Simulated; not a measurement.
**MgZn3O4 polymorphs, one row open**

Method: DFT PBE, scalar-relativistic, plane waves, PAW. All cells share a 420 eV cutoff and Γ-centred k meshes spaced at most about 0.3 Å⁻¹ (2π included). No spin polarisation.

Temperature and zero-point effects are left out. Rows are sorted by volume; energies count from the lowest form computed. Coordination counts O atoms around Mg and Zn (those within 1.25 times the shortest such distance or 1.15 times the sum of covalent radii).

```tsv
row	form	source	atoms	coordination	V (Å³/atom)	gap on mesh (eV)	ΔE (meV/atom)
1	Cmmm	invented	8	Mg 6, Zn 6	10.0	1.19	90
2	P4/mmm	invented	8	Mg 6, Zn 6	10.0	1.14	?
3	Pm-3m	invented	8	Mg 6, Zn 6	10.0	1.04	88
4	P-43m	invented	8	Mg 4, Zn 4	12.3	1.29	0
5	P-4m2	invented	8	Mg 4, Zn 4	12.3	1.18	3
```

The cell of row 2:

```
Mg Zn O
1.0
     3.05114    0.00000    0.00000
     0.00000    3.05114    0.00000
     0.00000    0.00000    8.61771
Mg Zn O
1 3 4
Direct
  0.00000 0.00000 0.00000
  0.50000 0.50000 0.24981
  0.00000 0.00000 0.50000
  0.50000 0.50000 0.75019
  0.00000 0.00000 0.24764
  0.50000 0.50000 0.50000
  0.00000 0.00000 0.75236
  0.50000 0.50000 0.00000
```

Q: Estimate the missing energy, and say where the row ranks.

A: 91 meV/atom, which puts it level, within the accuracy, with row 1, the highest in the table. Counting O atoms around Mg and Zn, row 2 has Mg 6, Zn 6 and the lowest form (row 4) has Mg 4, Zn 4.

An observed structure of this formula, if there is one, may be missing.

Kohn–Sham gaps at this level usually fall short of measured ones. Cells relaxed within their symmetry can be saddle points. Some candidate types were left out of the draw beforehand, so a known form may be missing.
